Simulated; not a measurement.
Input

```yaml
crystal:
  lattice:
    - [-1.707493425, 1.4063850582, 1.2530881221]
    - [1.4063850582, -1.707493425, 1.2530881221]
    - [3.2141151002, 3.2141151002, -1.8045686475]
  atoms:
    - { symbol: Ni, position: [0.9584465652, 0.0415534348, 1.0], spin: 0.698 }
    - { symbol: Ni, position: [0.7915534348, 0.2084465652, 0.5], spin: 0.698 }
hamiltonian:
  xc: rpbe
  pseudopotentials:
    kind: paw
    paw:
      Ni: "pseudopotentials/Ni.paw"
basis:
  ecutwfc: 420
  fft_grid_basis: typed
kpoints:
  mp_grid: { grid: [18, 18, 9], shift: [0, 0, 0] }
magnetization:
  spin_polarized: true
scf:
  occupations: { method: fermi_dirac, width: 0.05 }
  lower_state_search: "off"
output:
  stress: true
```

and its output:

```
Engine: dft, aarch64-unknown-linux-gnu
Pseudopotentials: kind: paw
Pseudopotential: Ni, paw, valence charge 18, recommended cutoff 420 eV (normal) 
Functional definition: RPBE
  parameter kappa = 0.804
  parameter beta = 0.06672455060314922
  exchange = rpbe_x(kappa = kappa, mu = beta*pi^2/3)
  correlation = pbe_c(beta = beta)
Crystal: 2 atoms, lattice volume = 23.391 Å³
Basis set: ecut = 420 eV, 463 PW (Γ)
Bands: 23, of which v1, the nominal top of the filled ones, is band 18 counted from 1 (17 counted from 0)
Symmetry: 4 space group operations
Space group: C2/c (ITA 15), of the structure as read, at distance tolerance 2.9e-5 Å
Magnetic group: BNS 15.85 (UNI 92), of the structure as read, at distance tolerance 2.9e-5 Å
k-points: 775 of 2916
Non-local potential: Ni, projectors of the file, l = 0: 3, l = 1: 2, l = 2: 3, l = 3: 1
PAW form: soft (Blöchl's): semilocal exchange-correlation on the pseudo side does not see the compensation charge
PAW frozen core: Ni, regenerated for the run's functional, and the local potential with it (the file was generated under x = pbe(κ = 0.804, μ = 0.2195149727645171), c = pbe(β = 0.06672455060314922))
PAW one-centre angular grid: Ni, 590 points (default); XC on 64 Gauss nodes
Initial density: superposition of atomic densities (chi_scale 0.1, normalization cell)
Starting moments: Σ|m| = 1.396 μB on 2 of 2 sites
Initial wavefunctions: pseudopotential atomic-orbital guess
Functional: x = rpbe, c = pbe(β = 0.06672455060314922)
iter 1 solved again at ethr=1.25e-3 eV; its pass at ethr=3.10e-3 eV (dr2=4.50e-1 eV) is discarded
SCF iter   1: F=—  HF=-11689.428576 eV  |F-HF|=—  |Δ(HF+E_count)|=         —  Δρ=3.64e-2 (↑3.64e-2 ↓2.53e-2)  dr2=4.50e-1  dr2_m=1.27e-2  M=1.207 μB ∫|m|=1.271 μB  β_m=0.30  ethr=1.25e-3  ⟨swp⟩=1.0  Hψ=180339  notcnv=0
SCF iter   2: F=—  HF=-11689.408455 eV  |F-HF|=—  |Δ(HF+E_count)|=   2.01e-2  Δρ=1.61e-2 (↑1.61e-2 ↓5.70e-3)  dr2=4.18e-2  dr2_m=1.42e-2  M=1.235 μB ∫|m|=1.323 μB  β_m=0.30  ethr=1.25e-3  ⟨swp⟩=2.6  Hψ=55898  notcnv=0
SCF iter   3: F=—  HF=-11689.411739 eV  |F-HF|=—  |Δ(HF+E_count)|=   3.28e-3  Δρ=1.24e-2 (↑1.24e-2 ↓4.08e-3)  dr2=1.94e-2  dr2_m=1.10e-2  M=1.238 μB ∫|m|=1.348 μB  β_m=1.00  ethr=1.16e-4  ⟨swp⟩=2.0  Hψ=48957  notcnv=0  defer=12
SCF iter   4: F=—  HF=-11689.407716 eV  |F-HF|=—  |Δ(HF+E_count)|=   4.02e-3  Δρ=3.79e-3 (↑3.03e-3 ↓3.79e-3)  dr2=1.80e-4  dr2_m=2.34e-3  M=1.238 μB ∫|m|=1.403 μB  β_m=1.00  ethr=5.38e-5  ⟨swp⟩=2.0  Hψ=50496  notcnv=0  defer=12
SCF iter   5: F=—  HF=-11689.409819 eV  |F-HF|=—  |Δ(HF+E_count)|=   2.10e-3  Δρ=2.44e-3 (↑9.84e-4 ↓2.44e-3)  dr2=2.17e-4  dr2_m=5.94e-4  M=1.245 μB ∫|m|=1.430 μB  β_m=1.00  ethr=5.01e-7  ⟨swp⟩=2.0  Hψ=67841  notcnv=0  defer=12
SCF iter   6: F=—  HF=-11689.412558 eV  |F-HF|=—  |Δ(HF+E_count)|=   2.74e-3  Δρ=1.71e-3 (↑4.98e-4 ↓1.71e-3)  dr2=1.96e-4  dr2_m=2.57e-4  M=1.253 μB ∫|m|=1.446 μB  β_m=1.00  ethr=5.01e-7  ⟨swp⟩=2.4  Hψ=63542  notcnv=0  defer=12
SCF iter   7: F=—  HF=-11689.414350 eV  |F-HF|=—  |Δ(HF+E_count)|=   1.79e-3  Δρ=1.17e-3 (↑4.29e-4 ↓1.17e-3)  dr2=7.54e-5  dr2_m=1.35e-4  M=1.260 μB ∫|m|=1.457 μB  β_m=0.30  ethr=5.01e-7  ⟨swp⟩=2.1  Hψ=50628  notcnv=0  defer=12
Mixer restart at iter 7: flushing history
spin-set hold released at iteration 7 (site moments contracting): the magnetisation degrees of freedom join the quasi-Newton model from the next iteration; the mixer history was flushed
SCF iter   8: F=—  HF=-11689.415927 eV  |F-HF|=—  |Δ(HF+E_count)|=   1.58e-3  Δρ=1.24e-3 (↑1.00e-3 ↓1.24e-3)  dr2=8.75e-6  dr2_m=2.68e-4  M=1.265 μB ∫|m|=1.464 μB  β_m=0.56  ethr=2.09e-7  ⟨swp⟩=2.0  Hψ=51678  notcnv=0  defer=12
SCF iter   9: F=—  HF=-11689.418036 eV  |F-HF|=—  |Δ(HF+E_count)|=   2.11e-3  Δρ=3.26e-3 (↑4.09e-4 ↓3.26e-3)  dr2=1.30e-3  dr2_m=6.23e-4  M=1.291 μB ∫|m|=1.498 μB  β_m=0.66  ethr=2.43e-8  ⟨swp⟩=3.2  Hψ=78193  notcnv=0  defer=12
SCF iter  10: F=—  HF=-11689.418051 eV  |F-HF|=—  |Δ(HF+E_count)|=   1.48e-5  Δρ=2.22e-3 (↑2.22e-3 ↓8.70e-4)  dr2=1.21e-3  dr2_m=1.02e-4  M=1.294 μB ∫|m|=1.505 μB  β_m=0.63  ethr=2.43e-8  ⟨swp⟩=3.1  Hψ=96087  notcnv=0  defer=18
SCF iter  11: F=—  HF=-11689.417943 eV  |F-HF|=—  |Δ(HF+E_count)|=   1.07e-4  Δρ=9.57e-4 (↑9.57e-4 ↓5.02e-4)  dr2=2.69e-4  dr2_m=1.21e-5  M=1.299 μB ∫|m|=1.512 μB  β_m=0.81  ethr=2.43e-8  ⟨swp⟩=2.1  Hψ=65248  notcnv=0  defer=18
SCF iter  12: F=—  HF=-11689.417906 eV  |F-HF|=—  |Δ(HF+E_count)|=   3.68e-5  Δρ=1.97e-4 (↑1.97e-4 ↓8.47e-5)  dr2=9.33e-6  dr2_m=8.89e-7  M=1.302 μB ∫|m|=1.515 μB  β_m=0.70  ethr=2.43e-8  ⟨swp⟩=2.0  Hψ=63182  notcnv=0  defer=18
iter 13 did not close the SCF: its close was put off for a magnetic moment that had not settled (scf_convergence_deferred on its scf_iter line)
SCF iter  13: F=-11689.417905 eV  HF=-11689.417905 eV  |F-HF|=3.90e-8  |Δ(HF+E_count)|=   1.12e-6  Δρ=2.16e-5 (↑2.16e-5 ↓2.81e-6)  dr2=5.58e-8  dr2_m=2.68e-8  M=1.302 μB ∫|m|=1.516 μB  β_m=0.74  ethr=2.78e-10  ⟨swp⟩=3.8  Hψ=153141  notcnv=0
SCF iter  14: F=-11689.417905 eV  HF=-11689.417905 eV  |F-HF|=4.98e-10  |Δ(HF+E_count)|=   5.82e-9  Δρ=2.77e-6 (↑2.77e-6 ↓9.95e-7)  dr2=1.05e-9  dr2_m=4.60e-10  M=1.302 μB ∫|m|=1.516 μB  ethr=1.55e-10  ⟨swp⟩=2.6  Hψ=113570  notcnv=0
SCF 1 converged in 14 iterations: F = -11689.417905 eV  dr2 = 1.05e-9
SCF converged after 14 iterations
Magnetization: 1.3024 μB (18.6512 up, 17.3488 down)
Absolute magnetization: 1.5177 μB (∫|ρ↑−ρ↓|, with the PAW one-centre terms)
Spin contamination: 0.0179 ħ² per cell (⟨S²⟩ above its minimum at these occupations)
Per-site moments (μB) at R_I (Å): [(0.6961058745415145, 1.0486145830341316), (0.696105874541514, 1.0486145830341316)]
Free energy (F): -11689.417905 eV
Harris-Foulkes:  -11689.417905 eV  (|F-HF|=4.98e-10)
Internal energy: -11689.378412 eV  (E = F + TS)
E sigma→0 (E₀):  -11689.398159 eV
Entropy (-TS):   -0.039493 eV (-19.746 meV/atom)
Fermi energy:    16.771979 eV
--- Per-component energies (eV) ---
  E_band       = -616.120451
  E_kinetic    = 561.154169
  E_local      = -7113.934683  (includes V_loc(G=0)·N_el)
  E_nonlocal   = 1273.050125
  E_hartree    = 2966.618289
  E_xc         = -168.145608
  E_vxc        = -216.442292  (∫ρ·V_xc dr)
  E_paw        = -3271.768476  (= ΣΔE_a)
  E_vpaw       = -1053.181710  (= ΣTr[D̂ρ^β])
  E_aug_tail   = 0.000918  (compensation charges beyond the density's cutoff)
  E_ewald      = -5936.264456
  E_core_change = -0.088691  (= ΣΔE_core)
  E_smearing   = -0.039493  (= −TS)
  E_closure    = -0.000000  (closes the sum)
  Σ components = -11689.417905   (vs F -11689.417905, Δ=0.00e0)
--- Stress (GPa, compression-positive) ---
       -6.396891      -0.044412      -0.019490
       -0.044412      -6.396891      -0.019490
       -0.019490      -0.019490      -6.388968
  P = ⅓ Tr σ = -6.3942 GPa (-63.942 kbar)
```

Time and hardware: the RPBE equation of state behind this (2 atoms in its input) took 37 s on 2 threads of Arm Neoverse V2. The host was shared, so the time is rough. The program was a development build.
